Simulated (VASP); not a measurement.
# MgO, elastic tensor from stress against strain: which settings are enough?

MgO, Fm-3m (no. 225), 2 atoms in the cell. HSE06, elastic tensor from stress against strain; PAW potentials Mg, O (PBE set). VASP 6.6.1.

Wanted: bulk modulus within 3 %; shear modulus within 6 %; lowest eigenvalue of the elastic tensor within 10 %.

Geometry: relaxed with this functional.

The series start from Plane-wave cutoff (eV): 520; k mesh: 6x6x6; Strain step: 0.005. Each series keeps the choices made before it, and each single choice may use up half of a tolerance. Times cover all steps of a run.

## Plane-wave cutoff (eV)

| Plane-wave cutoff (eV) | Bulk modulus (GPa) | Shear modulus (GPa) | Lowest eigenvalue of the elastic tensor (GPa) | Time (s) |
|---|---|---|---|---|
| 460 | 172.1 | 133.7 | 154.5 | 184 |
| 520 | 171.3 | 135.2 | 156.8 | 247 |
| 600 (reference) | 171 | 135.1 | 156.8 | 216 |

## k mesh

| k mesh | Bulk modulus (GPa) | Shear modulus (GPa) | Lowest eigenvalue of the elastic tensor (GPa) | Time (s) |
|---|---|---|---|---|
| 6x6x6 | 172.1 | 133.7 | 154.5 | 184 |
| 8x8x8 (reference) | 174.2 | 134.8 | 156.3 | 743 |

## Strain step

| Strain step | Bulk modulus (GPa) | Shear modulus (GPa) | Lowest eigenvalue of the elastic tensor (GPa) | Time (s) |
|---|---|---|---|---|
| 0.005 | 172.1 | 133.7 | 154.5 | 184 |
| 0.0025 | 174.1 | 133.4 | 153.2 | 229 |
| 0.01 | 170.3 | 134.3 | 154.9 | 209 |

## Question

The rows run from the loosest to the tightest (no order: strain step). For each series: choose the loosest value from which every tighter one stays within half of the tolerance; where there is no order, keep the first row unless others stay within half of the tolerance and take at least 30 % less time, and then take the fastest.

## Answer

- Plane-wave cutoff (eV): 460
- k mesh: 6x6x6
- Strain step: 0.005

## All choices together

| Input | Bulk modulus (GPa) | Shear modulus (GPa) | Lowest eigenvalue of the elastic tensor (GPa) | Time (s) |
|---|---|---|---|---|
| program defaults, k mesh 6x6x6 (naive) | 175.8 | 133.4 | 152.9 | 96 |
| chosen settings | 172.1 | 133.7 | 154.5 | 184 |
| reference settings throughout | 170.9 | 135.1 | 156.9 | 981 |

The tolerance is met.

## The input

INCAR:
```
SYSTEM = MgO
PREC     = Accurate       ! precision mode
ENCUT    = 460            ! plane-wave cutoff, eV
EDIFF    = 1E-7           ! SCF threshold, eV
ISMEAR   = 0              ! smearing method
SIGMA    = 0.02           ! smearing width, eV
LREAL    = .FALSE.        ! projectors in reciprocal space
LASPH    = .TRUE.         ! aspherical terms in the spheres
ALGO     = All            ! electronic algorithm
NELM     = 120            ! most SCF steps
LWAVE    = .FALSE.        ! write WAVECAR
LCHARG   = .FALSE.        ! write CHGCAR
GGA      = PE             ! functional
LHFCALC  = .TRUE.         ! exact exchange
HFSCREEN = 0.2            ! screening, 1/A
PRECFOCK = Fast         
ISIF     = 2              ! what is computed and relaxed
KPAR     = 8            
IBRION   = 2              ! ionic algorithm
NSW      = 30             ! ionic steps
EDIFFG   = -0.002         ! ionic threshold
```

KPOINTS:
```
Automatic mesh
0
Gamma
  6 6 6
  0 0 0
```

POSCAR.step1:
```
MgO
 1.0000000000000000
     0.0000000000000000    2.0983055662831185    2.0983055662831185
     2.0878140384517030    0.0000000000000000    2.0983055662831185
     2.0878140384517030    2.0983055662831185    0.0000000000000000
 Mg  O
   1   1
Direct
  0.0000000000000000  0.0000000000000000  0.0000000000000000
  0.5000000000000000  0.5000000000000000  0.5000000000000000
```

POSCAR.step2:
```
MgO
 1.0000000000000000
     0.0000000000000000    2.0983055662831185    2.0983055662831185
     2.1087970941145340    0.0000000000000000    2.0983055662831185
     2.1087970941145340    2.0983055662831185    0.0000000000000000
 Mg  O
   1   1
Direct
  0.0000000000000000  0.0000000000000000 -0.0000000000000000
  0.5000000000000000  0.5000000000000002  0.5000000000000000
```

POSCAR.step3:
```
MgO
 1.0000000000000000
     0.0000000000000000    2.0930598023674105    2.0930598023674105
     2.0983055662831185   -0.0052457639157078    2.0983055662831185
     2.0983055662831185    2.0983055662831185   -0.0052457639157078
 Mg  O
   1   1
Direct
  0.0000000000000000  0.0000000000000000  0.0000000000000000
  0.5000000000000000  0.5000000000000000  0.5000000000000000
```

POSCAR.step4:
```
MgO
 1.0000000000000000
     0.0000000000000000    2.1035513301988265    2.1035513301988265
     2.0983055662831185    0.0052457639157078    2.0983055662831185
     2.0983055662831185    2.0983055662831185    0.0052457639157078
 Mg  O
   1   1
Direct
  0.0000000000000000  0.0000000000000000 -0.0000000000000000
  0.5000000000000000  0.5000000000000000  0.5000000000000000
```

Commands (each step's output is kept before the next begins):
```
cat potpaw_PBE.64/Mg/POTCAR potpaw_PBE.64/O/POTCAR > POTCAR
cp POSCAR.step1 POSCAR
mpirun -np 8 vasp_std > vasp.out
rm WAVECAR CHG
cp POSCAR.step2 POSCAR
mpirun -np 8 vasp_std > vasp.out
rm WAVECAR CHG
cp POSCAR.step3 POSCAR
mpirun -np 8 vasp_std > vasp.out
rm WAVECAR CHG
cp POSCAR.step4 POSCAR
mpirun -np 8 vasp_std > vasp.out
```

The naive input happens to agree within the tolerance here, in 96 s.

Limits: the cell was relaxed beforehand at a higher cutoff and on a dense mesh; whether these settings would do for relaxing it wasn't tried.

The chosen input took VASP 6.6.1 184 s on 8 cores (Intel Xeon 6975P-C (Granite Rapids)), a shared host.

## An input that fails: stress not computed (ISIF 0)

It runs to its end, but its output holds no elastic tensor.

Changes against the starting input:
```
(all steps)
- ISIF = 2
+ ISIF = 0
```
